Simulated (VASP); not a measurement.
NbW, 2 atoms in the cell. The typed cell holds 2 atoms: a = 2.801 Å, b = 2.801 Å, c = 3.993 Å, α = 90.00°, β = 90.00°, γ = 120.00°. The cell was built by a generator and needn't be a form met in nature. The cell isn't the ideal one: atoms moved at random, drawn with an rms of 0.05 Å.

```yaml
Program: VASP 6.6.1
Task: single point
Functional: PBE
Potentials_or_basis: VASP PAW PBE potentials, release 64 (Nb_sv, W_sv)
Cutoff: 520 eV
k_mesh: 11 × 11 × 7
Occupations: fermi-dirac, width 0.05 eV
Spin: no spin polarisation
Further_INCAR_settings: ALGO = Normal; EDIFF = 1e-07; NBANDS = 20
```

Potentials or basis: VASP PAW PBE potentials, release 64 (Nb_sv, W_sv).

Launch:

```sh
$ cat potpaw_PBE.64/Nb_sv/POTCAR potpaw_PBE.64/W_sv/POTCAR > POTCAR
$ mpirun -np 1 vasp_std > vasp.out
```

Hardware: 1 thread of Intel(R) Xeon(R) Platinum 8559C (Emerald Rapids), on a shared host.

How long does it take, and how much memory?

Wall time 2.3 min on 1 thread of Intel(R) Xeon(R) Platinum 8559C (Emerald Rapids), with other jobs on the host, peak memory 0.34 GiB. Counts: scf iterations 15, k points 424.
